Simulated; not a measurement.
Two states of RbGdS2

```yaml
crystal:
  lattice:
    - [2.18067, 3.64224, 0.01821]
    - [-1.98380, 3.52858, -0.00673]
    - [-0.01971, -2.37808, 7.89269]
  atoms:
    - { symbol: Gd, position: [0.44699, 0.50347, 0.53827] }
    - { symbol: S, position: [0.27179, 0.20782, 0.68701] }
    - { symbol: S, position: [0.79473, 0.72116, 0.28937] }
    - { symbol: Rb, position: [0.96468, 0.06139, 0.99662] }
```

Single point with PBE. Cutoff 420 eV, PAW datasets, 5×5×3 (shifted by 0, 0.5, 0 steps) k mesh, fermi-dirac filling (width 0.1 eV).

State A: no moments (no spin polarisation). State B: Gd1 up (collinear spin).

Question: Compare the two self-consistent states.

Answer: State B is lower by 1953.0 meV an atom at zero smearing; in free energy at this smearing B lies -1847.2 meV an atom from A.

```tsv
state	free energy (meV/atom)	largest moment in a small sphere (μB)	net moment (μB/cell)	gap on mesh (eV)	pressure (GPa)	largest force (eV/Å)
A	1847.2	0.00	0.00	metal	2.0	4.62
B	0.0	6.79	7.00	1.07	2.3	5.24
```

Origin: a cell with some sites substituted, so it need not be a known compound. Caveats: an odd or shifted mesh can miss the band edges, so this level's true gap may be smaller; atoms or cell far from equilibrium; f shells without a U or exact exchange are poorly placed; open f shell without moments; odd electron count without spin polarisation, so a magnetic state may lie lower; the k mesh is coarse if the cell is a metal.

Cost: of two timed runs behind this (inputs of 4 atoms), the shorter needed 35 s of wall time and the longer 40 s, on one thread (processor not recorded). The program was a development build.
